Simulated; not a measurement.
# Two states of VF$_{3}$

```
V F
1.0
     5.08514    0.00000    0.00000
     2.48657   -4.34549    0.00000
     0.00000    0.00000   20.18632
V F
2 6
Direct
  0.96697 0.95183 0.42108
  0.31068 0.29267 0.52789
  0.39680 0.95372 0.57892
  0.98539 0.57515 0.57587
  0.59106 0.35386 0.57235
  0.25366 0.61720 0.46804
  0.64142 0.00912 0.47068
  0.03134 0.22889 0.47022
```

Single point with PBE, dipole correction along c with an applied field of 0.179 V/Å. Cutoff 420 eV, PAW datasets, 4×4×1 (shifted by 0.5, 0, 0 steps) k mesh, cold filling (width 0.0492 eV).

State A: V1 up, V2 down (collinear spin). State B: V1 up, V2 up (collinear spin).

Task: Compare the two self-consistent states.

Result: State B is lower by 6.7 meV an atom at zero smearing. So small a gap isn't resolved on this mesh where a state is a metal.

```csv
state,free energy (meV/atom),largest moment in a small sphere (μB),net moment (μB/cell),gap on mesh (eV),pressure (GPa),largest force (eV/Å)
A,6.7,1.79,2.16,metal,0.2,7.35
B,0.0,1.84,4.00,0.04 (under the smearing),0.0,6.79
```

Origin: a slab in vacuum, so it need not be a known compound. Caveats: the exchange-correlation potential is rough where the density is thin; semilocal functionals often miss the gap of such magnets; the k mesh is coarse if the cell is a metal; atoms or cell far from equilibrium; stress is the mean over slab and vacuum.

Run times: of two timed runs behind this (inputs of 8 atoms), the shorter took 32 s of wall time and the longer 35 s, on one thread (processor not recorded). The program was a development build.
